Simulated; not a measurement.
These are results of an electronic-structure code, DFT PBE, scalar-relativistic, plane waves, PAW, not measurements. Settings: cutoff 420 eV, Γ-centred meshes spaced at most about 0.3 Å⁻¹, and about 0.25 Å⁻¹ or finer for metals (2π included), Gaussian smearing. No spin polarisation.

All energies are static (0 K, no zero-point motion).

Task: Order these relaxed structures of SiCl5 by energy, lowest first, with the energy over the lowest of them.
A.

```
Si Cl
1.0
     7.40167    0.00000    0.00000
    -3.70083    6.41003    0.00000
     0.00000    0.00000    6.35201
Si Cl
1 5
Cartesian
  0.0000 0.0000 2.1906
  3.7008 2.1367 0.2884
  0.0000 0.0000 0.1635
  5.7419 0.9583 2.8888
  3.7008 4.4935 2.8888
  1.6598 0.9583 2.8888
```

B.

```
Si Cl
1.0
     6.40076    0.00000    0.00000
     0.00000    7.33618    0.00000
    -1.36623    0.00000    7.20301
Si Cl
1 5
Direct
  0.42080 0.00000 0.35409
  0.09952 0.00000 0.31592
  0.18039 0.00000 0.80975
  0.54768 0.22752 0.48747
  0.54768 0.77248 0.48747
  0.50756 0.00000 0.09356
```

C.

```
Si Cl
1.0
     7.57204    0.00000    0.00000
    -3.78602    6.55758    0.00000
     0.00000    0.00000   10.51038
Si Cl
2 10
Direct
  0.66667 0.33333 0.23466
  0.33333 0.66667 0.76534
  0.00000 0.00000 0.09532
  0.00000 0.00000 0.90468
  0.52034 0.47966 0.30034
  0.52034 0.04069 0.30034
  0.95931 0.47966 0.30034
  0.66667 0.33333 0.04128
  0.04069 0.52034 0.69966
  0.47966 0.52034 0.69966
  0.47966 0.95931 0.69966
  0.33333 0.66667 0.95872
```

Result: C (0 meV/atom), B (253 meV/atom), A (268 meV/atom). Forms: C P-3m1; B Pm; A P3m1. Counting Cl atoms around Si (those within 1.25 times the shortest such distance or 1.15 times the sum of covalent radii, 1.27 where that leaves under three): C has Si 4; B has Si 4; A has Si 4. C holds Cl–Cl pairs (shortest 2.00 Å) (bonds between like non-metal atoms; other contacts aren't counted). All come from invented guesses.

For metals, differences of a few meV/atom aren't resolved. No dispersion correction is applied, so the spacing and binding between layers, chains or molecules are poorly described (P-3m1, Pm, P3m1), and this can change margins and order among such cells. In Pm, P3m1 an odd number of electrons in the primitive cell allows no gap without spin; a larger cell or a magnetic state could open one. A magnetic state wasn't ruled out in cells without spin, among them Pm, P3m1. Cells relaxed within their symmetry can be saddle points. Some structure types and database cells were kept out of the candidates from the start, so a known form may be missing.
